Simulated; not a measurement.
Relaxing Co3W

The calculation used DFT PBE, scalar-relativistic, plane waves, PAW. Cutoff 420 eV, Γ-centred k mesh, Gaussian smearing, no spin polarisation in the final step.

Co3W was placed on the Li3N structure type (P6/mmm, No. 191), with W in place of N, Co in place of Li, at a guessed volume.

```xyz
4
Lattice="3.7047 0.0000 0.0000 -1.8523 3.2084 0.0000 0.0000 0.0000 3.9099" Properties=species:S:1:pos:R:3 pbc="T T T"
Co    0.0000    0.0000    1.9550
Co    0.0000    2.1389    0.0000
Co    1.8523    1.0695    0.0000
W     0.0000    0.0000    0.0000
```

Steps on the 6×6×4 mesh (4 atoms). 9 of 11 steps are shown, and the free energy counts from the last. Trial steps that were taken back and renewals of the plane-wave basis can be among the rows.

```
step  ΔF (meV/atom) V (Å³/atom) P (GPa)
   1         1554.1        11.62   124.14
   2          637.1        13.25    62.60
   3          179.7        15.10    20.40
   4          121.2        16.88    -8.45
   5          105.5        16.32     0.00
   7           27.3        16.32     8.88
   8            4.9        16.91     3.33
   9            0.8        17.29     0.28
  11            0.0        17.34    -0.09
```

A final relaxation ran on a 12×12×10 mesh. The relaxed crystal, P6/mmm (No. 191):

Space group P6/mmm (No. 191). a = 4.199 Å, b = 4.199 Å, c = 4.528 Å, α = 90.00°, β = 90.00°, γ = 120.00°
```tsv
atom	site	symmetry	x	y	z
Co	1b	6/mmm	0.0000	0.0000	0.5000
Co	2c	-6m2	0.3333	0.6667	0.0000
W	1a	6/mmm	0.0000	0.0000	0.0000
```

| Item | Value |
| --- | --- |
| Volume per atom | 17.29 Å³ |
| Density | 8.66 g/cm³ |
| Energy over the elements | 1.54 eV/atom |
| Gap on the 12×12×10 mesh | 0 eV (a metal) |

Energies over the elements count from the elements' standard structures at the same level, with no empirical corrections.

The final run used a 12×12×10 mesh on its 4-atom cell and 0.10 eV smearing. The k mesh leaves about 4 meV/atom of noise in metals. Spin–orbit coupling is left out.

A structure relaxed within its symmetry needn't be a true minimum.

Cost: 3 runs of about 1.8 core-minutes in all, on Arm Neoverse V2 (shared hosts).